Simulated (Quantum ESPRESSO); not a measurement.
# Si2HC2 in Quantum ESPRESSO: relaxation of the atoms with r2SCAN

Aim: the relaxation of the atoms of Si2HC2 with r2SCAN.

Program: Quantum ESPRESSO 7.5. These are calculated values, not measurements. Logs are shortened: lines on timing, memory, paths and dates and some standing lists are left out, and cuts for length are marked.

## (1) The structure

The cell holds a slab with vacuum, 10 atoms: a = 3.080 Å, b = 3.080 Å, c = 23.790 Å, α = 90.00°, β = 90.00°, γ = 120.00°.

## (2) Relaxation of the atoms, r2SCAN

pw.in

```
&CONTROL
  calculation = 'relax'
  prefix = 'pwscf'
  outdir = './tmp'
  pseudo_dir = './pseudo'
  tprnfor = .true.
  disk_io = 'low'
  nstep = 40
  forc_conv_thr = 0.0004
  etot_conv_thr = 1d-05
/
&SYSTEM
  ibrav = 0
  nat = 10
  ntyp = 3
  ecutwfc = 88
  nbnd = 25
  input_dft = 'r2scan'
  occupations = 'fixed'
  nosym = .true.
/
&ELECTRONS
  conv_thr = 1d-08
  electron_maxstep = 120
  mixing_beta = 0.5
/
&IONS
  ion_dynamics = 'bfgs'
/
ATOMIC_SPECIES
C     12.0110 C_ONCV_PBE-1.2.upf
Si    28.0850 Si_ONCV_PBE-1.2.upf
H      1.0080 H_ONCV_PBE-1.2.upf
CELL_PARAMETERS angstrom
   3.0800000000    0.0000000000    0.0000000000
  -1.5400000000    2.6673582437    0.0000000000
   0.0000000000    0.0000000000   23.7900000000
ATOMIC_POSITIONS crystal
C      0.0000000000    0.0000000000    0.3194619588
Si     0.3333333333    0.6666666667    0.3459436738
C      0.3333333333    0.6666666667    0.4253888188
Si     0.6666666667    0.3333333333    0.4518705338
C      0.6666666667    0.3333333333    0.5313156789
Si     0.3333333333    0.6666666667    0.5577973939
C      0.3333333333    0.6666666667    0.6372425389
Si     0.0000000000    0.0000000000    0.6637242539
H      0.0000000000    0.0000000000    0.7267759563
H      0.0000000000    0.0000000000    0.2732240437
K_POINTS automatic
8 8 1 0 0 0
```

Potentials or basis: SG15 PBE 1.2.

Launch:

```sh
$ OMP_NUM_THREADS=1 mpirun -n 4 pw.x -nk 2 -in pw.in > pw.out
```

pw.out:

```text
This program is part of the open-source Quantum ESPRESSO suite
     for quantum simulation of materials; please cite
         "P. Giannozzi et al., J. Phys.:Condens. Matter 21 395502 (2009);
         "P. Giannozzi et al., J. Phys.:Condens. Matter 29 465901 (2017);
         "P. Giannozzi et al., J. Chem. Phys. 152 154105 (2020);
     in publications or presentations arising from this work. More details at

     IMPORTANT: XC functional enforced from input :
     Exchange-correlation= R2SCAN
                           (   0   0   0   0   0 497 498)
     Any further DFT definition will be discarded
     Please, verify this is what you really want

     K-points division:     npool     =       2
     Subspace diagonalization in iterative solution of the eigenvalue problem:
     a serial algorithm will be used

     --------------------
     sticks:   dense  smooth     PW     G-vecs:    dense   smooth      PW
     Min         411     411    126                73579    73579   12766
     Max         412     412    127                73600    73600   12787
     Sum         823     823    253               147179   147179   25553

     Using Slab Decomposition

     bravais-lattice index     =            0
     lattice parameter (alat)  =       5.8204  a.u.
     unit-cell volume          =    1318.9341 (a.u.)^3
     number of atoms/cell      =           10
     number of atomic types    =            3
     number of electrons       =        34.00
     number of Kohn-Sham states=           25
     kinetic-energy cutoff     =      88.0000  Ry
     charge density cutoff     =     352.0000  Ry
     scf convergence threshold =      1.0E-08
     mixing beta               =       0.5000
     number of iterations used =            8  plain     mixing
     energy convergence thresh.=      1.0E-05
     force convergence thresh. =      4.0E-04
     Exchange-correlation= R2SCAN
                           (   0   0   0   0   0 497 498)
     nstep                     =           40

     celldm(1)=   5.820356  celldm(2)=   0.000000  celldm(3)=   0.000000
     celldm(4)=   0.000000  celldm(5)=   0.000000  celldm(6)=   0.000000

     crystal axes: (cart. coord. in units of alat)
               a(1) = (   1.000000   0.000000   0.000000 )
               a(2) = (  -0.500000   0.866025   0.000000 )
               a(3) = (   0.000000   0.000000   7.724026 )

     reciprocal axes: (cart. coord. in units 2 pi/alat)
               b(1) = (  1.000000  0.577350 -0.000000 )
               b(2) = (  0.000000  1.154701  0.000000 )
               b(3) = (  0.000000 -0.000000  0.129466 )

     PseudoPot. # 1 for C  read from file:
     C_ONCV_PBE-1.2.upf
     Pseudo is Norm-conserving, Zval =  4.0
     Generated using ONCVPSP code by D. R. Hamann
     Using radial grid of  602 points,  4 beta functions with:
                l(1) =   0
                l(2) =   0
                l(3) =   1
                l(4) =   1

     PseudoPot. # 2 for Si read from file:
     Si_ONCV_PBE-1.2.upf
     Pseudo is Norm-conserving, Zval =  4.0
     Generated using ONCVPSP code by D. R. Hamann
     Using radial grid of  602 points,  4 beta functions with:
                l(1) =   0
                l(2) =   0
                l(3) =   1
                l(4) =   1

     PseudoPot. # 3 for H  read from file:
     H_ONCV_PBE-1.2.upf
     Pseudo is Norm-conserving, Zval =  1.0
     Generated using ONCVPSP code by D. R. Hamann
     Using radial grid of  602 points,  2 beta functions with:
                l(1) =   0
                l(2) =   0

     atomic species   valence    mass     pseudopotential
     C                 4.00    12.01100     C ( 1.00)
     Si                4.00    28.08500     Si( 1.00)
     H                 1.00     1.00800     H ( 1.00)

     No symmetry found

   Cartesian axes

     site n.     atom                  positions (alat units)
         1        C      tau(   1) = (   0.0000000   0.0000000   2.4675325  )
         2        Si     tau(   2) = (  -0.0000000   0.5773503   2.6720779  )
         3        C      tau(   3) = (  -0.0000000   0.5773503   3.2857143  )
         4        Si     tau(   4) = (   0.5000000   0.2886751   3.4902597  )
         5        C      tau(   5) = (   0.5000000   0.2886751   4.1038961  )
         6        Si     tau(   6) = (  -0.0000000   0.5773503   4.3084416  )
         7        C      tau(   7) = (  -0.0000000   0.5773503   4.9220779  )
         8        Si     tau(   8) = (   0.0000000   0.0000000   5.1266234  )
         9        H      tau(   9) = (   0.0000000   0.0000000   5.6136364  )
        10        H      tau(  10) = (   0.0000000   0.0000000   2.1103896  )

     number of k points=    34
                       cart. coord. in units 2pi/alat
        k(    1) = (   0.0000000   0.0000000   0.0000000), wk =   0.0312500
        k(    2) = (   0.0000000   0.1443376   0.0000000), wk =   0.0625000
        k(    3) = (   0.0000000   0.2886751   0.0000000), wk =   0.0625000
        k(    4) = (   0.0000000   0.4330127   0.0000000), wk =   0.0625000
        k(    5) = (   0.0000000  -0.5773503   0.0000000), wk =   0.0312500
        k(    6) = (   0.1250000   0.0721688   0.0000000), wk =   0.0625000
[... 26 lines left out ...]
        k(   33) = (  -0.5000000   0.1443376   0.0000000), wk =   0.0625000
[... 98 lines left out ...]

[... 117 further cycles ...]
     iteration #  5     ecut=    88.00 Ry     beta= 0.50
     Davidson diagonalization with overlap
     ethr =  6.05E-11,  avg # of iterations =  2.1

     total energy              =     -79.57270115 Ry
     estimated scf accuracy    <          3.6E-09 Ry
[... 8 lines left out ...]
     iteration #  7     ecut=    88.00 Ry     beta= 0.50
     Davidson diagonalization with overlap
     ethr =  7.28E-13,  avg # of iterations =  2.7

     End of self-consistent calculation

          k = 0.0000 0.0000 0.0000 ( 18321 PWs)   bands (ev):

   -14.8908 -14.2553 -13.2700 -12.1199  -7.3596  -6.0331  -3.9044  -1.5555
     0.1512   0.1512   0.4278   0.5089   0.5089   0.8360   0.8360   1.1812
     1.1812   5.3937   6.5148   6.8572   7.0731   7.2926   7.7344   7.9976
     8.6256
[... 227 lines left out ...]
   -11.5132 -11.2063 -10.7524 -10.3004  -7.3338  -7.1472  -6.3601  -6.3055
    -3.8283  -3.1885  -2.6328  -1.9499  -1.4475  -1.3416  -0.7436  -0.7283
    -0.1291   4.1078   4.2385   5.9441   6.6416   6.9643   7.2801   8.4186
     8.9831

     highest occupied, lowest unoccupied level (ev):     1.1812    4.1078

!    total energy              =     -79.57270115 Ry
     estimated scf accuracy    <          2.6E-11 Ry

     The total energy is the sum of the following terms:
     one-electron contribution =   -1114.55709664 Ry
     hartree contribution      =     568.46711396 Ry
     xc contribution           =     -25.74261972 Ry
     ewald contribution        =     492.25990126 Ry

     convergence has been achieved in   7 iterations

     Forces acting on atoms (cartesian axes, Ry/au):

     atom    1 type  1   force =     0.00000004    0.00000009    0.00011286
     atom    2 type  2   force =    -0.00000007   -0.00000005    0.00032616
     atom    3 type  1   force =     0.00000015   -0.00000003    0.00007650
     atom    4 type  2   force =    -0.00000013    0.00000000   -0.00027112
     atom    5 type  1   force =     0.00000004    0.00000004   -0.00006008
     atom    6 type  2   force =    -0.00000005   -0.00000007    0.00032160
     atom    7 type  1   force =     0.00000000   -0.00000002    0.00041774
     atom    8 type  2   force =     0.00000005    0.00000009   -0.00006135
     atom    9 type  3   force =    -0.00000007   -0.00000002   -0.00053701
     atom   10 type  3   force =     0.00000004   -0.00000004   -0.00032529

     Total force =     0.000937     Total SCF correction =     0.000005
     Energy error            =      2.1E-06 Ry
     Gradient error          =      5.4E-04 Ry/Bohr

     number of scf cycles    =  12
     number of bfgs steps    =  11

     energy             old  =     -79.5726990593 Ry
     energy             new  =     -79.5727011470 Ry

     CASE: energy            _new < energy            _old

     new trust radius        =       0.0018336605 bohr
     new conv_thr            =            1.0E-10 Ry

ATOMIC_POSITIONS (crystal)
C               -0.0000001004       -0.0000000060        0.3207613816
Si               0.3333332579        0.6666666742        0.3455029031
C                0.3333333045        0.6666667044        0.4249505917
Si               0.6666666757        0.3333333655        0.4516396277
C                0.6666667054        0.3333333335        0.5313569000
Si               0.3333333898        0.6666666762        0.5577134759
C                0.3333333412        0.6666665987        0.6371946935
Si               0.0000000010       -0.0000000915        0.6631870285
H                0.0000002545       -0.0000000185        0.7258975219
H               -0.0000001630        0.0000000970        0.2745407269

     NEW-OLD atomic charge density approx. for the potential

     negative rho (up,down):  2.977E-07 0.000E+00

     Self-consistent Calculation

     iteration #  1     ecut=    88.00 Ry     beta= 0.50
     Davidson diagonalization with overlap
     c_bands:  1 eigenvalues not converged
     c_bands:  1 eigenvalues not converged
     c_bands:  1 eigenvalues not converged
     ethr =  1.00E-06,  avg # of iterations =  8.2

     Threshold (ethr) on eigenvalues was too large:
     Diagonalizing with lowered threshold

     Davidson diagonalization with overlap
     ethr =  1.03E-08,  avg # of iterations =  2.2

     negative rho (up,down):  1.153E-07 0.000E+00
[... 39 lines left out ...]
     iteration #  7     ecut=    88.00 Ry     beta= 0.50
     Davidson diagonalization with overlap
     ethr =  9.35E-13,  avg # of iterations =  2.0

     End of self-consistent calculation

          k = 0.0000 0.0000 0.0000 ( 18321 PWs)   bands (ev):

   -14.8915 -14.2566 -13.2706 -12.1204  -7.3601  -6.0337  -3.9043  -1.5556
     0.1504   0.1504   0.4280   0.5072   0.5072   0.8350   0.8350   1.1805
     1.1805   5.3940   6.5153   6.8569   7.0736   7.2930   7.7323   7.9982
     8.6250
[... 227 lines left out ...]
   -11.5136 -11.2064 -10.7543 -10.3011  -7.3343  -7.1498  -6.3599  -6.3063
    -3.8281  -3.1891  -2.6339  -1.9508  -1.4491  -1.3425  -0.7445  -0.7285
    -0.1298   4.1072   4.2373   5.9446   6.6416   6.9640   7.2802   8.4184
     8.9848

     highest occupied, lowest unoccupied level (ev):     1.1805    4.1072

!    total energy              =     -79.57270207 Ry
     estimated scf accuracy    <          3.1E-11 Ry

     The total energy is the sum of the following terms:
     one-electron contribution =   -1114.63593678 Ry
     hartree contribution      =     568.50583639 Ry
     xc contribution           =     -25.74304673 Ry
     ewald contribution        =     492.30044505 Ry

     convergence has been achieved in   7 iterations

     Forces acting on atoms (cartesian axes, Ry/au):

     atom    1 type  1   force =     0.00000001    0.00000005    0.00006681
     atom    2 type  2   force =    -0.00000003   -0.00000002    0.00013294
     atom    3 type  1   force =     0.00000007   -0.00000002    0.00009187
     atom    4 type  2   force =    -0.00000006   -0.00000000   -0.00013182
     atom    5 type  1   force =     0.00000001    0.00000002   -0.00017171
     atom    6 type  2   force =    -0.00000003   -0.00000004    0.00006973
     atom    7 type  1   force =     0.00000001   -0.00000000    0.00020907
     atom    8 type  2   force =     0.00000003    0.00000006    0.00005089
     atom    9 type  3   force =    -0.00000005   -0.00000001   -0.00020141
     atom   10 type  3   force =     0.00000004   -0.00000003   -0.00011637

     Total force =     0.000427     Total SCF correction =     0.000013
     Energy error            =      9.2E-07 Ry
     Gradient error          =      2.1E-04 Ry/Bohr

     bfgs converged in  13 scf cycles and  12 bfgs steps
     (criteria: energy <  1.0E-05 Ry, force <  4.0E-04 Ry/Bohr)

     End of BFGS Geometry Optimization

     Final energy             =     -79.5727020676 Ry

Begin final coordinates

ATOMIC_POSITIONS (crystal)
C               -0.0000001004       -0.0000000060        0.3207613816
Si               0.3333332579        0.6666666742        0.3455029031
C                0.3333333045        0.6666667044        0.4249505917
Si               0.6666666757        0.3333333655        0.4516396277
C                0.6666667054        0.3333333335        0.5313569000
Si               0.3333333898        0.6666666762        0.5577134759
C                0.3333333412        0.6666665987        0.6371946935
Si               0.0000000010       -0.0000000915        0.6631870285
H                0.0000002545       -0.0000000185        0.7258975219
H               -0.0000001630        0.0000000970        0.2745407269
End final coordinates

=------------------------------------------------------------------------------=
   JOB DONE.
=------------------------------------------------------------------------------=
```

It took 62 min on 4 MPI ranks of AMD EPYC 7R43 (Zen 3), shared host; peak memory 0.8 GiB.

What came out:

```
Free energy                  : -1082.6418 eV
Energy gained by relaxing    : 1.9 meV/atom
Ionic steps                  : 13
Largest force after relaxing : 0.005 eV/Å
Band gap on the k mesh       : 2.93 eV, indirect (least direct gap 4.21 eV)
```

Forces in eV/Å, atoms in the order of the input:
```
C    0.000  0.000  0.002
Si   0.000  0.000  0.003
C    0.000  0.000  0.002
Si   0.000  0.000 -0.003
C    0.000  0.000 -0.004
Si   0.000  0.000  0.002
C    0.000  0.000  0.005
Si   0.000  0.000  0.001
H    0.000  0.000 -0.005
H    0.000  0.000 -0.003
```

Step by step:
| step | energy change (eV) | largest force (eV/Å) |
| --- | --- | --- |
| 1 | 0.0000 | 0.7786 |
| 2 | -0.0126 | 0.3845 |
| 3 | -0.0165 | 0.1414 |
| 4 | -0.0179 | 0.0681 |
| 5 | -0.0182 | 0.0424 |
| 6 | -0.0184 | 0.0362 |
| 7 | -0.0186 | 0.0427 |
| 8 | -0.0188 | 0.0461 |
| 9 | -0.0189 | 0.0281 |
| 10 | -0.0190 | 0.0206 |
| 11 | -0.0190 | 0.0199 |
| 12 | -0.0191 | 0.0138 |
| 13 | -0.0191 | 0.0054 |

Final structure:
```
CELL_PARAMETERS angstrom
3.08000 0.00000 0.00000
-1.54000 2.66736 0.00000
0.00000 0.00000 23.79000
ATOMIC_POSITIONS crystal
C 0.00000 0.00000 0.32076
Si 0.33333 0.66667 0.34550
C 0.33333 0.66667 0.42495
Si 0.66667 0.33333 0.45164
C 0.66667 0.33333 0.53136
Si 0.33333 0.66667 0.55771
C 0.33333 0.66667 0.63719
Si 0.00000 0.00000 0.66319
H 0.00000 0.00000 0.72590
H 0.00000 0.00000 0.27454
```

Caveat: the potentials were made for another functional, which shifts forces and pressure. r2SCAN opens gaps a little over a GGA but as a rule still falls short of measured ones.
